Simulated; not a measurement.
# (C≡C)2 chain with direct metal-carbon ends, between Au (111) faces with adatoms: one junction on several settings

Which setting matters most for the conductance?

Main program and level: unnamed code; DFT PBE, plane waves, PAW; relaxation of a junction, electrodes held but for their tips, in the first sound run; inputs show where later runs differ.

## 1. Starting point

The cell holds 51 atoms: 47 Au and 4 C. Cell: a = 8.825 Å, b = 8.825 Å, c = 22.106 Å, α = 90.0°, β = 90.0°, γ = 60.0°. Electrodes: Au (111) 3x3 face with an adatom; the apex atoms were set 8.032 Å apart; the free molecule is C#CC#C. Regions: lower lead, 28 atoms (28 Au); bridge, 4 atoms (4 C); upper lead, 19 atoms (19 Au). The structure is stacked along c, and the current runs across the ab planes.

## 2. Relaxing the junction, 51 atoms

The bridge and the electrodes' tips relax, while 45 atoms stay at the lead's spacing, so that the ends still repeat as a lead.

input.yaml reads:

```yaml
crystal:
  lattice:
    - [8.8246926292, 0.0, 0.0]
    - [4.4123463146, 7.6424079975, 0.0]
    - [0.0, 0.0, 22.1060925173]
  atoms:
    - { symbol: Au, position: [0.833333333, 0.833333333, 0.0] }
    - { symbol: Au, position: [0.833333333, 0.166666667, 0.0] }
    - { symbol: Au, position: [0.833333333, 0.5, 0.0] }
    - { symbol: Au, position: [0.166666667, 0.833333333, 0.0] }
    - { symbol: Au, position: [0.166666667, 0.166666667, 0.0] }
    - { symbol: Au, position: [0.166666667, 0.5, 0.0] }
    - { symbol: Au, position: [0.5, 0.833333333, 0.0] }
    - { symbol: Au, position: [0.5, 0.166666667, 0.0] }
    - { symbol: Au, position: [0.5, 0.5, 0.0] }
    - { symbol: Au, position: [0.944444444, 0.944444444, 0.108647746] }
    - { symbol: Au, position: [0.944444444, 0.277777778, 0.108647746] }
    - { symbol: Au, position: [0.944444444, 0.611111111, 0.108647746] }
    - { symbol: Au, position: [0.277777778, 0.944444444, 0.108647746] }
    - { symbol: Au, position: [0.277777778, 0.277777778, 0.108647746] }
    - { symbol: Au, position: [0.277777778, 0.611111111, 0.108647746] }
    - { symbol: Au, position: [0.611111111, 0.944444444, 0.108647746] }
    - { symbol: Au, position: [0.611111111, 0.277777778, 0.108647746] }
    - { symbol: Au, position: [0.611111111, 0.611111111, 0.108647746] }
    - { symbol: Au, position: [0.055555556, 0.055555556, 0.217295492] }
    - { symbol: Au, position: [0.055555556, 0.388888889, 0.217295492] }
    - { symbol: Au, position: [0.055555556, 0.722222222, 0.217295492] }
    - { symbol: Au, position: [0.388888889, 0.055555556, 0.217295492] }
    - { symbol: Au, position: [0.388888889, 0.388888889, 0.217295492] }
    - { symbol: Au, position: [0.388888889, 0.722222222, 0.217295492] }
    - { symbol: Au, position: [0.722222222, 0.055555556, 0.217295492] }
    - { symbol: Au, position: [0.722222222, 0.388888889, 0.217295492] }
    - { symbol: Au, position: [0.722222222, 0.722222222, 0.217295492] }
    - { symbol: Au, position: [0.5, 0.5, 0.318337895] }
    - { symbol: C, position: [0.499999939, 0.49999982, 0.410882518] }
    - { symbol: C, position: [0.499999875, 0.499999753, 0.465166845] }
    - { symbol: C, position: [0.499999736, 0.499999802, 0.534833157] }
    - { symbol: C, position: [0.499999757, 0.499999951, 0.589117482] }
    - { symbol: Au, position: [0.5, 0.5, 0.681662105] }
    - { symbol: Au, position: [0.277777778, 0.277777778, 0.782704508] }
    - { symbol: Au, position: [0.277777778, 0.611111111, 0.782704508] }
    - { symbol: Au, position: [0.277777778, 0.944444444, 0.782704508] }
    - { symbol: Au, position: [0.611111111, 0.277777778, 0.782704508] }
    - { symbol: Au, position: [0.611111111, 0.611111111, 0.782704508] }
    - { symbol: Au, position: [0.611111111, 0.944444444, 0.782704508] }
    - { symbol: Au, position: [0.944444444, 0.277777778, 0.782704508] }
    - { symbol: Au, position: [0.944444444, 0.611111111, 0.782704508] }
    - { symbol: Au, position: [0.944444444, 0.944444444, 0.782704508] }
    - { symbol: Au, position: [0.388888889, 0.388888889, 0.891352254] }
    - { symbol: Au, position: [0.388888889, 0.722222222, 0.891352254] }
    - { symbol: Au, position: [0.388888889, 0.055555556, 0.891352254] }
    - { symbol: Au, position: [0.722222222, 0.388888889, 0.891352254] }
    - { symbol: Au, position: [0.722222222, 0.722222222, 0.891352254] }
    - { symbol: Au, position: [0.722222222, 0.055555556, 0.891352254] }
    - { symbol: Au, position: [0.055555556, 0.388888889, 0.891352254] }
    - { symbol: Au, position: [0.055555556, 0.722222222, 0.891352254] }
    - { symbol: Au, position: [0.055555556, 0.055555556, 0.891352254] }
kpoints:
  mp_grid: { grid: [2, 2, 1] }
scf:
  occupations: { method: fermi_dirac, width: 0.1 }
hamiltonian:
  xc: pbe
relax:
  constraints:
    - { sites: [0, 1, 2, 3, 4, 5, 6, 7, 8, 9, 10, 11, 12, 13, 14, 15, 16, 17, 18, 19, 20, 21, 22, 23, 24, 25, 26, 33, 34, 35, 36, 37, 38, 39, 40, 41, 42, 43, 44, 45, 46, 47, 48, 49, 50] }
  f_tol: 0.05
  max_steps: 35
```

On the command line:

```sh
> dft run input.yaml --threads 16 --pin off --max-ram 61440MiB --backend cuda --events-out ev --progress --plain --runs-dir out --max-vram 78GiB
```

Numbers of over 12 decimals in the logs are rounded to 6 here.

Log:

```text
Warning: the atoms were moved onto the symmetric positions of the space group found under crystal.symmetry.tolerance 1.0e-5 (fractional; no operation is sought that the atoms, as they stand in a round, miss by more than twice it, and no atom is moved by as much as it), and the run uses the moved positions. Before a round's move an operation carried an atom to 6.05e-6 Å from where it should land, the largest such dist [...]
[...]
SCF 1 converged in 9 iterations: F = -619007.836884 eV  dr2 = 5.59e-6
[...]
SCF 2 converged in 6 iterations: F = -619008.508485 eV  dr2 = 4.72e-5
[...]
SCF 3 converged in 6 iterations: F = -619008.604180 eV  dr2 = 8.88e-6
[...]
SCF 4 converged in 5 iterations: F = -619008.621859 eV  dr2 = 6.67e-6
[...]
SCF 5 converged in 4 iterations: F = -619008.623116 eV  dr2 = 3.00e-6
[...]
SCF 6 converged in 4 iterations: F = -619008.623117 eV  dr2 = 2.77e-8
[...]
SCF converged after 4 iterations
[...]
atom  43  Au    -0.00061388    -0.00035443     0.32380991
  atom  44  Au     0.00000000     0.00070885     0.32380991
  atom  45  Au    -0.01330958     0.00768429     0.21714950
  atom  46  Au     0.00061388    -0.00035443     0.32380991
  atom  47  Au    -0.04813699    -0.02779190     0.17725155
  atom  48  Au     0.00000000     0.05558381     0.17725155
  atom  49  Au     0.00000000    -0.01536857     0.21714950
  atom  50  Au     0.04813699    -0.02779190     0.17725155
  atom  51  Au     0.01330958     0.00768429     0.21714950
  max |Σ_I F_I| component: 4.51e-17 eV/Å
--- Relaxed structure (6 steps of the walk, 6 accepted, 0 SCFs on fresh bases) ---
  F+E_penalty+E_count = -619008.62311745 eV   max|allowed force component| = 3.522e-2 eV/Å
  atoms:
    - { symbol: Au, position: [0.833333, 0.833333, 5.3742413571504957e-17] }
    - { symbol: Au, position: [0.833333, 0.166666667, 5.3742413571504957e-17] }
    - { symbol: Au, position: [0.833333, 0.500000, 5.3742413571504957e-17] }
    - { symbol: Au, position: [0.166666667, 0.833333, 5.3742413571504957e-17] }
    - { symbol: Au, position: [0.166667, 0.166667, 5.3742413571504957e-17] }
    - { symbol: Au, position: [0.166667, 0.500000, 5.3742413571504957e-17] }
    - { symbol: Au, position: [0.5, 0.833333, 5.3742413571504957e-17] }
    - { symbol: Au, position: [0.5, 0.166666667, 5.3742413571504957e-17] }
    - { symbol: Au, position: [0.500000, 0.500000, 5.3742413571504957e-17] }
    - { symbol: Au, position: [0.944444, 0.944444, 0.108648] }
    - { symbol: Au, position: [0.944444, 0.277778, 0.108648] }
    - { symbol: Au, position: [0.944444, 0.611111, 0.108648] }
    - { symbol: Au, position: [0.277778, 0.944444, 0.108648] }
    - { symbol: Au, position: [0.277778, 0.277778, 0.108648] }
    - { symbol: Au, position: [0.277778, 0.611111111, 0.108648] }
    - { symbol: Au, position: [0.611111, 0.944444, 0.108648] }
    - { symbol: Au, position: [0.611111, 0.277777778, 0.108648] }
    - { symbol: Au, position: [0.611111, 0.611111111, 0.108648] }
    - { symbol: Au, position: [0.055556, 0.055556, 0.217295] }
    - { symbol: Au, position: [0.055556, 0.388889, 0.217295] }
    - { symbol: Au, position: [0.055556, 0.722222222, 0.217295] }
    - { symbol: Au, position: [0.388889, 0.055556, 0.217295] }
    - { symbol: Au, position: [0.388889, 0.388889, 0.217295] }
    - { symbol: Au, position: [0.388889, 0.722222222, 0.217295] }
    - { symbol: Au, position: [0.722222, 0.055555556, 0.217295] }
    - { symbol: Au, position: [0.722222, 0.388889, 0.217295] }
    - { symbol: Au, position: [0.722222, 0.722222222, 0.217295] }
    - { symbol: Au, position: [0.500000, 0.500000, 0.322917] }
    - { symbol: C, position: [0.500000, 0.500000, 0.412550] }
    - { symbol: C, position: [0.500000, 0.500000, 0.469349] }
    - { symbol: C, position: [0.500000, 0.500000, 0.530651] }
    - { symbol: C, position: [0.500000, 0.500000, 0.587450] }
    - { symbol: Au, position: [0.500000, 0.500000, 0.677083] }
    - { symbol: Au, position: [0.277778, 0.277778, 0.782704508] }
    - { symbol: Au, position: [0.277778, 0.611111111, 0.782704508] }
    - { symbol: Au, position: [0.277778, 0.944444, 0.782704508] }
    - { symbol: Au, position: [0.611111, 0.277777778, 0.782704508] }
    - { symbol: Au, position: [0.611111, 0.611111111, 0.782704508] }
    - { symbol: Au, position: [0.611111, 0.944444, 0.782704508] }
    - { symbol: Au, position: [0.944444, 0.277778, 0.782704508] }
    - { symbol: Au, position: [0.944444, 0.611111, 0.782704508] }
    - { symbol: Au, position: [0.944444, 0.944444, 0.782704508] }
    - { symbol: Au, position: [0.388889, 0.388889, 0.891352] }
    - { symbol: Au, position: [0.388889, 0.722222222, 0.891352] }
    - { symbol: Au, position: [0.388889, 0.055556, 0.891352] }
    - { symbol: Au, position: [0.722222, 0.388889, 0.891352] }
    - { symbol: Au, position: [0.722222, 0.722222222, 0.891352] }
    - { symbol: Au, position: [0.722222, 0.055555556, 0.891352] }
    - { symbol: Au, position: [0.055556, 0.388889, 0.891352] }
    - { symbol: Au, position: [0.055556, 0.722222222, 0.891352] }
    - { symbol: Au, position: [0.055556, 0.055556, 0.891352] }
```

Elapsed: 5.3 s, on 1 × NVIDIA GB200 with 16 threads of Arm Neoverse V2, shared host; peak memory 1.5 GiB; 12 s of CPU time.

Relaxation path:

```csv
step,energy less that of the first step (eV),largest force component (eV/Å)
1,0.0000,8.4869
2,-0.6716,3.5543
3,-0.7673,0.8228
4,-0.7850,0.2317
5,-0.7862,0.0343
6,-0.7862,0.0352
```

The atoms that moved most (Å):

| atom | dx | dy | dz | length |
| --- | --- | --- | --- | --- |
| Au33 | 0.000 | 0.000 | -0.101 | 0.101 |
| Au28 | 0.000 | 0.000 | 0.101 | 0.101 |
| C31 | 0.000 | 0.000 | -0.092 | 0.092 |
| C30 | 0.000 | 0.000 | 0.092 | 0.092 |
| C32 | 0.000 | 0.000 | -0.037 | 0.037 |
| C29 | 0.000 | 0.000 | 0.037 | 0.037 |

This step gave:

| Item | Value |
| --- | --- |
| energy at zero smearing | -619008.1035 eV |

The largest force component on a free atom ends at 0.035 eV/Å, under the limit of 0.05. The apex atoms end 7.83 Å apart, and their nearest bridge atoms lie at 1.98 Å (Au–C) and 1.98 Å (Au–C).

## 3. The open system, setting PBE, 4x4, 420 eV, cutoff 420 eV

This step: DFT PBE, plane waves, PAW; transmission of a junction between electrodes.

The cell is now read as a scatterer between two semi-infinite leads, named by two sites one period apart. The scattering states in its self-consistent potential are matched to the leads' states at each energy. A mesh across the current samples the surface zone of the faces.

input.yaml reads:

```yaml
crystal:
  lattice:
    - [8.8246926292, 0.0, 0.0]
    - [4.4123463146, 7.6424079975, 0.0]
    - [0.0, 0.0, 22.1060925173]
  atoms:
    - { symbol: Au, position: [0.8333333333, 0.8333333333, 0.0] }
    - { symbol: Au, position: [0.833333333, 0.166666667, 0.0] }
    - { symbol: Au, position: [0.833333333, 0.5, 0.0] }
    - { symbol: Au, position: [0.166666667, 0.833333333, 0.0] }
    - { symbol: Au, position: [0.1666666667, 0.1666666667, 0.0] }
    - { symbol: Au, position: [0.166666667, 0.5, 0.0] }
    - { symbol: Au, position: [0.5, 0.833333333, 0.0] }
    - { symbol: Au, position: [0.5, 0.166666667, 0.0] }
    - { symbol: Au, position: [0.5, 0.5, 0.0] }
    - { symbol: Au, position: [0.9444444443, 0.9444444443, 0.108647746] }
    - { symbol: Au, position: [0.944444444, 0.277777778, 0.108647746] }
    - { symbol: Au, position: [0.9444444443, 0.6111111113, 0.108647746] }
    - { symbol: Au, position: [0.277777778, 0.944444444, 0.108647746] }
    - { symbol: Au, position: [0.277777778, 0.277777778, 0.108647746] }
    - { symbol: Au, position: [0.277777778, 0.611111111, 0.108647746] }
    - { symbol: Au, position: [0.6111111113, 0.9444444443, 0.108647746] }
    - { symbol: Au, position: [0.611111111, 0.277777778, 0.108647746] }
    - { symbol: Au, position: [0.611111111, 0.611111111, 0.108647746] }
    - { symbol: Au, position: [0.0555555557, 0.0555555557, 0.217295492] }
    - { symbol: Au, position: [0.0555555557, 0.3888888887, 0.217295492] }
    - { symbol: Au, position: [0.055555556, 0.722222222, 0.217295492] }
    - { symbol: Au, position: [0.3888888887, 0.0555555557, 0.217295492] }
    - { symbol: Au, position: [0.388888889, 0.388888889, 0.217295492] }
    - { symbol: Au, position: [0.388888889, 0.722222222, 0.217295492] }
    - { symbol: Au, position: [0.722222222, 0.055555556, 0.217295492] }
    - { symbol: Au, position: [0.722222222, 0.388888889, 0.217295492] }
    - { symbol: Au, position: [0.722222222, 0.722222222, 0.217295492] }
    - { symbol: Au, position: [0.5, 0.5, 0.3229170201] }
    - { symbol: C, position: [0.5, 0.5, 0.4125499512] }
    - { symbol: C, position: [0.5, 0.5, 0.4693486742] }
    - { symbol: C, position: [0.5, 0.5, 0.5306513258] }
    - { symbol: C, position: [0.5, 0.5, 0.5874500488] }
    - { symbol: Au, position: [0.5, 0.5, 0.6770829799] }
    - { symbol: Au, position: [0.277777778, 0.277777778, 0.782704508] }
    - { symbol: Au, position: [0.277777778, 0.611111111, 0.782704508] }
    - { symbol: Au, position: [0.277777778, 0.944444444, 0.782704508] }
    - { symbol: Au, position: [0.611111111, 0.277777778, 0.782704508] }
    - { symbol: Au, position: [0.611111111, 0.611111111, 0.782704508] }
    - { symbol: Au, position: [0.6111111113, 0.9444444443, 0.782704508] }
    - { symbol: Au, position: [0.944444444, 0.277777778, 0.782704508] }
    - { symbol: Au, position: [0.9444444443, 0.6111111113, 0.782704508] }
    - { symbol: Au, position: [0.9444444443, 0.9444444443, 0.782704508] }
    - { symbol: Au, position: [0.388888889, 0.388888889, 0.891352254] }
    - { symbol: Au, position: [0.388888889, 0.722222222, 0.891352254] }
    - { symbol: Au, position: [0.3888888887, 0.0555555557, 0.891352254] }
    - { symbol: Au, position: [0.722222222, 0.388888889, 0.891352254] }
    - { symbol: Au, position: [0.722222222, 0.722222222, 0.891352254] }
    - { symbol: Au, position: [0.722222222, 0.055555556, 0.891352254] }
    - { symbol: Au, position: [0.0555555557, 0.3888888887, 0.891352254] }
    - { symbol: Au, position: [0.055555556, 0.722222222, 0.891352254] }
    - { symbol: Au, position: [0.0555555557, 0.0555555557, 0.891352254] }
kpoints:
  mp_grid: { grid: [4, 4, 1] }
scf:
  occupations: { method: fermi_dirac, width: 0.1 }
hamiltonian:
  xc: pbe
output:
  transmission:
    leads: [[42, 8]]
    e_range: [-0.42, 0.42]
    de: 0.035
    kmesh: [4, 4]
  write_potential: true
  write_density: true
  volumetric_format: npy
```

Log:

```text
[...]
Crystal: 51 atoms, lattice volume = 1490.877 Å³
Basis set: ecut = 420 eV, 29095 PW (Γ)
Bands: 546, of which v1, the nominal top of the filled ones, is band 455 counted from 1 (454 counted from 0)
Symmetry: 12 space group operations
[...]
k-points: 4 of 16
[...]
SCF iter   1: F=—  HF=-619011.211284 eV  |F-HF|=—  |Δ(HF+E_count)|=         —  Δρ=6.34e-3  dr2=1.16e1  ethr=1.77e-3  ⟨swp⟩=6.0  Hψ=8282  notcnv=0  defer=181
[...]
SCF iter   6: F=—  HF=-619010.365769 eV  |F-HF|=—  |Δ(HF+E_count)|=   5.15e-3  Δρ=4.81e-4  dr2=3.04e-2  ethr=2.09e-5  ⟨swp⟩=1.5  Hψ=2729  notcnv=0  defer=247
[...]
SCF iter   9: F=—  HF=-619010.368285 eV  |F-HF|=—  |Δ(HF+E_count)|=   7.91e-3  Δρ=1.01e-5  dr2=1.33e-5  ethr=1.52e-9  ⟨swp⟩=2.5  Hψ=4226  notcnv=0  defer=247
[...]
SCF iter  11: F=-619010.368284 eV  HF=-619010.368284 eV  |F-HF|=7.10e-9  |Δ(HF+E_count)|=   5.29e-8  Δρ=1.06e-6  dr2=1.89e-8  ethr=1.10e-11  ⟨swp⟩=14.5  Hψ=9854  notcnv=0
SCF 1 converged in 11 iterations: F = -619010.368284 eV  dr2 = 1.89e-8
[...]
transmission: 18 of 124 steps passed
transmission: 29 of 124 steps passed
[...]
transmission: 124 of 124 steps passed
[...]
SCF converged after 11 iterations
[...]
--- Transmission ---
  basis      : 595 plane waves across, 31 finite elements along
  points     : 4, standing for a mesh of 4 x 4
  on the GPU : 4 of these points
  filling    : by the input's occupations and mesh, since the crystals that have channels conduct as metals do. If one of these is a semiconductor, that mesh has misplaced its level
  energies   : 25 from -0.420000 to 0.420000 eV about the Fermi level, 0.035000 eV apart; the leads are filled to 0.000000 eV, and channels, transmission and decay are at 0.000000 eV
  crystal 0  : Au9, at the sites [42, 8], period 2.4018 Å, over 12.01 Å; its Hamiltonian steps by up to 36.4 meV: too much for a lead, lay more layers or, if its atoms are ordered, name the step of that order
    offset         : up to 0.0000 Å between an atom of the period and one for which it stands
    filled         : 48.3 meV under the level at which it is neutral
    channels       : 7.312500e0 a spin
    conductance    : 8.7509e14 S/m² at 300 K; may be off by some 0.1 % by where its bands' edges are placed, 12.0 % from the k-mesh, 0.2 % from the distance to neutral
  junction   : crystal 0 to crystal 0, 0.50 to 20.21 Å
    transmission   : 1.337210e-1 a spin
    conductance    : 1.9080e13 S/m² at 300 K (1.6154e13 on every other point, 1.9051e13 on every other energy)
    error estimate : 0.2 % from the energy spacing and 5.1 % from band edges of the leads and from resonances (wavevectors taken as independent; lower de), 23.7 % from the k-mesh, 62.9 % from the steps of its leads' Hamiltonians or their offsets (lay more layers), 22.0 % from the distance to neutral
    resistance     : 5.1269e-2 Ω µm² beyond half of each lead's own
```

Wall time 62 s (1 × NVIDIA GB200 with 16 threads); peak memory 7.2 GiB.

Numbers from this step:

- energy at zero smearing: -619010.0587 eV
- transmission at the energy nearest the Fermi level, one spin: 0.1337
- step of the lead's Hamiltonian: 36.4 meV
- conductance of the junction: 0.1661 G₀
- conductance of the bulk lead, a 3×3 cell, mean over the mesh: 7.617 G₀
- channels of the bulk lead, one spin, mean over the mesh: 7.312

Table of transmission, one spin by energy, zero at the Fermi level:

```csv
energy (eV),"transmission, one spin"
-0.420,0.983
-0.385,1.55
-0.350,1.88
-0.315,1.73
-0.245,0.942
-0.210,0.681
-0.175,0.518
-0.140,0.396
-0.105,0.294
-0.070,0.273
-0.035,0.191
0.000,0.134
0.035,0.120
0.070,0.113
0.105,0.0994
0.140,0.0888
0.175,0.0796
0.210,0.0720
0.245,0.0655
0.315,0.0581
0.350,0.0493
0.385,0.0619
0.420,0.0712
```

The open channels of the lead, one spin by energy, zero at the Fermi level:

energy (eV), open channels of the lead, one spin and a bar from the least value:
```
   -0.420       5.81 
   -0.385       6.56 ############
   -0.350       6.56 ############
   -0.315       6.56 ############
   -0.245       7.69 ##############################
   -0.210       7.69 ##############################
   -0.175       7.69 ##############################
   -0.140       7.69 ##############################
   -0.105       7.69 ##############################
   -0.070       7.50 ###########################
   -0.035       7.69 ##############################
    0.000       7.31 ########################
    0.035       7.31 ########################
    0.070       7.69 ##############################
    0.105       7.69 ##############################
    0.140       7.69 ##############################
    0.175       7.69 ##############################
    0.210       7.69 ##############################
    0.245       7.69 ##############################
    0.315       7.31 ########################
    0.350       6.94 ##################
    0.385       7.31 ########################
    0.420       7.31 ########################
```

Planar mean of the electrostatic potential energy, less the Fermi level against z:

```csv
z (Å),"planar mean of the electrostatic potential energy, less the Fermi level (eV)"
0,-16.2
1,-0.0535
2,-12.5
3,-8.25
4,-3.00
5,-14.6
6,2.56
7,3.13
8,4.99
9,4.66
10,5.21
11,5.46
12,5.01
13,4.63
14,5.23
15,3.13
16,3.14
17,-13.4
18,-5.61
19,-5.60
20,-14.2
21,0.649
```

By hand: the program gives 1.9080 × 10^13 S/m² over the cell's cross-section of 67.44 Å² = 6.744 × 10^-19 m², so one cell conducts 1.287 × 10^-5 S. Divided by G0 = 2e²/h = 7.748 × 10^-5 S this is 0.166 G0, a resistance of 77.7 kΩ.

The conductance is 0.166 G₀; the transmission at the nearest energy alone would give 0.134 G₀, so T(E) varies within the thermal window. The value hangs on where a semilocal functional puts the molecule's levels, which is known only roughly. The lead's Hamiltonian steps by 36.4 meV, which the program calls too much for a lead. The largest term of the program's error estimate is 63 %, from the steps of its leads' Hamiltonians or their offsets.

[end of part 1 of 4]

[Logs are printed without paths, hosts, clocks, repeated set-up lines and the standing remarks that a program may print on its own settings, such as how far it seeks lower states.]

[Hosts, paths, dates, database ids (printed as entryN), source tags and the programs' standing remarks are cut or masked in the printed files.]
